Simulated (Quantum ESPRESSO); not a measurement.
This Quantum ESPRESSO 7.5 run on BPt needs a look.

Contents of pw.in:

```
&CONTROL
  calculation = 'scf'
  prefix = 'pwscf'
  outdir = './tmp'
  pseudo_dir = './pseudo'
  tprnfor = .true.
  tstress = .true.
  disk_io = 'nowf'
/
&SYSTEM
  ibrav = 0
  nat = 2
  ntyp = 2
  ecutwfc = 45
  ecutrho = 360
  nbnd = 16
  input_dft = 'revpbe'
  occupations = 'smearing'
  smearing = 'mv'
  degauss = 0.00734986
  vdw_corr = 'grimme-d3'
  dftd3_version = 6
  encut = 500
/
&ELECTRONS
  conv_thr = 4d-10
  electron_maxstep = 100
  mixing_beta = 0.5
/
ATOMIC_SPECIES
B     10.8100 b_pbe_v1.4.uspp.F.UPF
Pt   195.0840 pt_pbe_v1.4.uspp.F.UPF
CELL_PARAMETERS angstrom
  -1.5895422919    1.5895422919    2.2211954042
   1.5895422919   -1.5895422919    2.2211954042
   1.5895422919    1.5895422919   -2.2211954042
ATOMIC_POSITIONS crystal
B      0.5000000000    0.5000000000    0.0000000000
Pt     0.0000000000    0.0000000000    0.0000000000
K_POINTS automatic
12 12 12 0 0 0
```

Potentials or basis: GBRV 1.5 PBE.

Launch:

```bash
$ OMP_NUM_THREADS=1 pw.x -in pw.in > pw.out
```

pw.out:

```text
This program is part of the open-source Quantum ESPRESSO suite
     for quantum simulation of materials; please cite
         "P. Giannozzi et al., J. Phys.:Condens. Matter 21 395502 (2009);
         "P. Giannozzi et al., J. Phys.:Condens. Matter 29 465901 (2017);
         "P. Giannozzi et al., J. Chem. Phys. 152 154105 (2020);
     in publications or presentations arising from this work. More details at

 %%%%%%%%%%%%%%%%%%%%%%%%%%%%%%%%%%%%%%%%%%%%%%%%%%%%%%%%%%%%%%%%%%%%%%%%%%%%%%
     Error in routine  read_namelists (1):
      bad line in namelist &system: "  encut = 500" (error could be in the previous line)
 %%%%%%%%%%%%%%%%%%%%%%%%%%%%%%%%%%%%%%%%%%%%%%%%%%%%%%%%%%%%%%%%%%%%%%%%%%%%%%

     stopping ...
```

Task: How did it end, and where is the flaw?

Result: The input was rejected before any iteration. The input holds a flaw that was put in on purpose: misspelt key (encut = 500).

The Quantum ESPRESSO run behind this (2 atoms in its input) lasted 0.01 s of wall time on one thread of Intel Xeon 6975P-C (Granite Rapids). The host was shared, so the time is rough.
